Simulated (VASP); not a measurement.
Runs of VASP 6.6.1 on NdTe. It takes space group Pm-3m (No. 221, cubic). The conventional cell has a = 3.778 Å, b = 3.778 Å, c = 3.778 Å, α = 90.00°, β = 90.00°, γ = 90.00°. Around Nd (site symmetry m-3m) lie 8 Te at 3.27 Å. Te (site symmetry m-3m) has 8 Nd at 3.27 Å as nearest neighbours. The cell comes from a database or a generator and needn't be the stable form of this composition.

```csv
level,spin,U,gap on the mesh (eV),pressure (GPa),moment (μB)
LDA,"collinear, random start",-,none,-0.1,3.87
LDA,"collinear, ferromagnetic start",-,none,-0.1,3.87
PBE+U,"collinear, ferromagnetic start",Nd f U = 7 eV,none,13.5,3.97
LDA+U,off,Nd f U = 5 eV,none,-1.6,-
LDA+U,"collinear, zero start",Nd f U = 5 eV,-,(a),3.87
```

Alike in all rows: task single point; potentials or basis VASP PAW PBE potentials, release 64 (Nd, Te); cell as given; k mesh 5 × 5 × 5; cutoff (eV) 520; smearing gaussian 0.05 eV.

**Question.** Estimate the missing entries.

**Answer.** (a) 3.5.

Caveats: the magnetic or orbital state may not be the lowest (some runs); the PAW data sets were made with another functional, which shifts forces and pressure a little (some runs); spin-orbit coupling is left out, which moves the levels of the heavy elements (some runs); without U or exact exchange the f levels are misplaced, which can close gaps and shift moments and volumes (some runs); U without spin polarisation on a metal has little footing (some runs); the bands computed are all filled at some k points, so no gap is given (some runs).

A k mesh can miss the band edges, and the runs leave out spin-orbit coupling on Nd, Te.

A gap of «none» marks a metal or a gap under the smearing width.

Not every run made on this cell is shown here.

Wall times with 2 atoms in the input: PBE+U single point, 36 s on one MPI rank of Intel Xeon Platinum 8559C (Emerald Rapids); LDA+U single point (2 runs), 32 s to 2 min each on one MPI rank of AMD EPYC 7571; LDA single point (2 runs), 87 s to 1.9 min each on one MPI rank of AMD EPYC 7571. Launch command: `mpirun -np 1 vasp_std > vasp.out`. The times give a sense of scale, and aren't a controlled comparison. The hosts were shared, so the times are rough.
